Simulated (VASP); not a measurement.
Wanted: the native input for a VASP 6.6.1 run.

```
Task                   : single point
Functional             : LDA
Potentials or basis    : VASP PAW LDA potentials, release 64 (Ce, O)
Cutoff                 : 520 eV
k mesh                 : 9 × 9 × 9
Occupations            : gaussian, width 0.05 eV
Spin                   : collinear spin, random start
Starting moments       : [-0.69, 0.0] μB
Hubbard terms          : Ce f U = 5 eV
Further INCAR settings : ALGO = Fast; EDIFF = 1e-07; NBANDS = 20
```

The structure of CeO lies in POSCAR:

```
CeO
1.0
    1.2318552300      0.7112119500      3.9303922000
   -1.2318552300      0.7112119500      3.9303922000
    0.0000000000     -1.4224239000      3.9303922000
Ce O
1 1
Direct
    0.5000000000      0.5000000000      0.5000000000
    0.0000000000      0.0000000000      0.0000000000
```

The cell comes from a database or a generator and needn't be the stable form of this composition.

One way to write it, as run:

INCAR

```
SYSTEM = CeO
ALGO     = Fast           ! electronic algorithm
EDIFF    = 1E-7           ! SCF threshold, eV
ENCUT    = 520            ! plane-wave cutoff, eV
GGA      = CA             ! functional
ISIF     = 2              ! what is computed and relaxed
ISMEAR   = 0              ! smearing method
ISPIN    = 2              ! spin polarisation
LASPH    = .TRUE.         ! aspherical terms in the spheres
LCHARG   = .FALSE.        ! write CHGCAR
LDAU     = .TRUE.         ! DFT+U
LDAUJ    = 0 0          
LDAUL    = 3 -1           ! shell
LDAUPRINT= 1            
LDAUTYPE = 2            
LDAUU    = 5 0            ! U, eV
LMAXMIX  = 6              ! l up to which the mixer works
LORBIT   = 11             ! projections on sites
LREAL    = .FALSE.        ! projectors in reciprocal space
LWAVE    = .FALSE.        ! write WAVECAR
MAGMOM   = -0.69 0        ! initial moments
NBANDS   = 20             ! bands
NELM     = 150            ! most SCF steps
PREC     = Accurate       ! precision mode
SIGMA    = 0.05           ! smearing width, eV
```

KPOINTS

```
k-points
0
G
  9 9 9
  0 0 0
```

Potentials or basis: VASP PAW LDA potentials, release 64 (Ce, O).

Launch:

```bash
$ cat potpaw_LDA.64/Ce/POTCAR potpaw_LDA.64/O/POTCAR > POTCAR
$ mpirun -np 1 vasp_std > vasp.out
```

It gave:

```json
{
  "Pressure": "144.0 GPa",
  "Band gap on the k mesh": "none (metal or under the smearing width)",
  "Net moment": "0.00 μB per cell",
  "Valence electrons inside the program's atomic spheres": "Ce 11.49; O 5.00"
}
```

Caveat: the magnetic or orbital state may not be the lowest; the pressure on the cell as given is tens of GPa; spin-orbit coupling is left out, which moves the levels of the heavy elements.

Run time: 7.4 min on 1 thread of Intel(R) Xeon(R) Platinum 8488C (Sapphire Rapids), on a shared host, peak memory 0.24 GiB.
